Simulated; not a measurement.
Level of theory: DFT PBE, scalar-relativistic, plane waves, PAW. Settings: cutoff 420 eV, Γ-centred meshes spaced at most about 0.3 Å⁻¹, and about 0.25 Å⁻¹ or finer for metals (2π included), Gaussian smearing. No spin polarisation.

Temperature and zero-point effects are left out.

Problem. Which of these relaxed structures of Ge2Sb2Te is the lowest in energy?
A.

Space group P4/mbm (No. 127). a = 8.276 Å, b = 8.276 Å, c = 3.628 Å, α = 90.00°, β = 90.00°, γ = 90.00°
```csv
atom,site,symmetry,x,y,z
Ge,4g,m.2m,0.3496,0.1504,0.0000
Sb,4h,m.2m,0.6505,0.1505,0.5000
Te,2a,4/m..,0.5000,0.5000,0.0000
```

B.

Space group P-3m1 (No. 164). a = 4.101 Å, b = 4.101 Å, c = 9.128 Å, α = 90.00°, β = 90.00°, γ = 120.00°
```tsv
atom	site	symmetry	x	y	z
Ge	2d	3m.	0.6667	0.3333	0.7987
Sb	2d	3m.	0.6667	0.3333	0.3842
Te	1a	-3m.	0.0000	0.0000	0.0000
```

Solution. B. The other, A, lies 147 meV/atom higher. Counting all near atoms (for each partner element, those within 1.25 times its shortest distance or 1.15 times the sum of covalent radii, where it is the nearest in units of that sum or under 1.3; the shortest distance is added where it exceeds 1.18 times the sum of covalent radii): B has Ge 6, Sb 6, Te 6; A has Ge 8, Sb 9, Te 4 from 3.1 Å. Both come from invented guesses. The lowest form computed isn't among them: it has space group Cmc2_1 (No. 36), 31.5 Å³/atom and lies 53 meV/atom below the best shown. Even the lowest of the cells shown lies +0.12 eV/atom against the elements.

These runs have no spin–orbit coupling, which can matter for Sb and Te. Cells relaxed within their symmetry can be saddle points. Some structure types and database cells were kept out of the candidates from the start, so a known form may be missing.
